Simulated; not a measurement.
All numbers below come from DFT PBE, scalar-relativistic, plane waves, PAW. Cutoff 420 eV, Γ-centred meshes of about 0.25 Å⁻¹ or finer for metals and 0.3 Å⁻¹ for insulators (2π included), Gaussian smearing. No spin polarisation.

These are static total energies at zero pressure.

Two relaxed structures of Be₂CdTe₃:

A.

```
Be Cd Te
1.0
     4.20118    0.00000    0.00000
    -2.10059    3.63833    0.00000
     0.00000    0.00000   10.53874
Be Cd Te
2 1 3
Direct
  0.66667 0.33333 0.65248
  0.33333 0.66667 0.34820
  0.00000 0.00000 0.00948
  0.66667 0.33333 0.88277
  0.00000 0.00000 0.27659
  0.33333 0.66667 0.58048
```

B.

```
Be Cd Te
1.0
    -2.08623    2.08623    9.21516
     2.08623   -2.08623    9.21516
     2.08623    2.08623   -9.21516
Be Cd Te
2 1 3
Direct
  0.67521 0.67521 0.00000
  0.32479 0.32479 0.00000
  0.00000 0.00000 0.00000
  0.39744 0.89744 0.50000
  0.10256 0.60256 0.50000
  0.75000 0.25000 0.50000
```

**Question.** Which form is favoured at zero pressure, and by what margin per atom?

**Answer.** B is lower, by 34 meV/atom. A has Be and Cd ordered on zinc blende sites, space group P3m1 (No. 156), 26.8 Å³/atom and a gap of 1.52 eV on its mesh; B has Be and Cd ordered on zinc blende sites, space group I-4m2 (No. 119), 26.7 Å³/atom and a gap of 1.81 eV. Counting Te atoms around Be and Cd (those within 1.25 times the shortest such distance or 1.15 times the sum of covalent radii, 1.27 where that leaves under three), A and B both have Be 4, Cd 4. Both come from trial cells of a structure search, whose lowest cell (Cmc2_1, 26.4 Å³/atom) lies 30 meV/atom below the lower of the two.

Spin–orbit coupling, which can matter for Te, is left out. Kohn–Sham gaps at this level usually fall short of measured ones. The missing spin–orbit coupling can work the other way here. Cells relaxed within their symmetry can be saddle points. Some types were kept out of the candidates beforehand, so the set may lack a known form.

Timing: 3 of the runs behind this (PBE cell relaxation; inputs of 6 to 12 atoms) took 77 s to 5.3 min of wall time each, on one thread of Arm Neoverse V2. Launch command: `dft run input.yaml --threads 1 --pin off --max-ram 2560MiB --backend cpu --events-out ev --progress --plain --runs-dir out`. The hosts were shared with other jobs. The program was a development build.
